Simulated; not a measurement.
The computed numbers are results of r²SCAN, scalar-relativistic (collinear spin) in a plane-wave PAW code at 500 eV, 10×10×10 k-mesh, Gaussian smearing of 0.05 eV; PAW files: the program's generated set soft_2.

The calculation on NiX, where X is one element, gave:

| Item | Value |
| --- | --- |
| Space group | Fm-3m (No. 225) |
| Conventional cell | a = 5.404 Å, b = 5.404 Å, c = 5.404 Å, α = 90.00°, β = 90.00°, γ = 90.00° |
| Volume | 19.73 Å³/atom |
| Band gap | zero (metallic) |
| Density of states at the Fermi level | 0.64 states/(eV·atom) |
| Magnetic state | non-magnetic |
| Site spin moments | none |
| Bader charges | Ni -0.16; X 0.16 e |
| Formation energy from the elements (0 K, uncorrected) | 0.27 eV/atom (unstable against the elements) |
| Bulk modulus (Birch–Murnaghan) | 93 GPa |
| Pressure derivative B0′ | 5.9 |

Sites: Ni on 4b, X on 4a.

Question: Which element is X?
A. Tl
B. At
C. Pb
D. Bi

Answer: D. X is Bi, so the compound is NiBi.

The structure was built from a prototype; whether the compound forms in it isn't claimed.

No spin–orbit coupling, a notable omission for heavy elements.

Cost: 6 of the runs behind this (r2SCAN single point; inputs of 2 atoms) took 24 to 54 s of wall time each (median 31 s), on 2 threads of Arm Neoverse V2. Launch command: `dft run input.yaml --threads 2 --pin off --max-ram 2662MiB --backend cpu --events-out ev --progress --plain --runs-dir out`. The hosts were shared with other jobs. The program was a development build.
